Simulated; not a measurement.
**Structure relaxation of SrTe2**

The calculation used an electronic-structure code, DFT PBE, scalar-relativistic, plane waves, PAW. Cutoff 420 eV, Γ-centred k mesh, Gaussian smearing, no spin polarisation in the final step.

SrTe2 was placed on the fluorite structure type (Fm-3m, No. 225), with Sr in place of Ca, Te in place of F, at a guessed volume.

```yaml
crystal:
  lattice:
    - [0.00000, 3.63807, 3.63807]
    - [3.63807, 0.00000, 3.63807]
    - [3.63807, 3.63807, 0.00000]
  atoms:
    - { symbol: Sr, position: [0.00000, 0.00000, 0.00000] }
    - { symbol: Te, position: [0.25000, 0.25000, 0.25000] }
    - { symbol: Te, position: [0.75000, 0.75000, 0.75000] }
```

Steps on the 4×4×4 mesh (3 atoms). 5 of 5 steps are shown, and the free energy counts from the last. Trial steps that were taken back and renewals of the plane-wave basis can be among the rows.

```csv
step,ΔF (meV/atom),V (Å³/atom),P (GPa)
1,154.2,32.10,8.40
2,10.8,37.03,1.71
3,1.3,38.53,0.41
4,0.6,39.11,-0.03
5,0.0,39.11,-0.02
```

A final relaxation ran on a 10×10×10 mesh. The relaxed crystal, Fm-3m (No. 225):

```
Sr Te
1.0
     0.00000    3.88573    3.88573
     3.88573    0.00000    3.88573
     3.88573    3.88573    0.00000
Sr Te
1 2
Cartesian
  0.0000 0.0000 0.0000
  1.9429 1.9429 1.9429
  5.8286 5.8286 5.8286
```

| Item | Value |
| --- | --- |
| Volume per atom | 39.11 Å³ |
| Density | 4.85 g/cm³ |
| Energy over the elements | -0.77 eV/atom |
| Gap on the 10×10×10 mesh | 0 eV (a metal) |

The zero of energy is the elements' standard structures at the same level; no fitted shifts are applied.

The final run used a 10×10×10 mesh on its 3-atom cell and 0.10 eV smearing. For metals, differences of a few meV/atom aren't resolved. Spin–orbit coupling is left out.

A later test with randomly moved atoms lowered the energy by 327 meV/atom on a coarse mesh, so it isn't stable against such moves and is likely a saddle point held by symmetry.

Cost: 6 runs of about 16 core-minutes in all, on Intel Xeon 6975P-C (Granite Rapids) (shared hosts).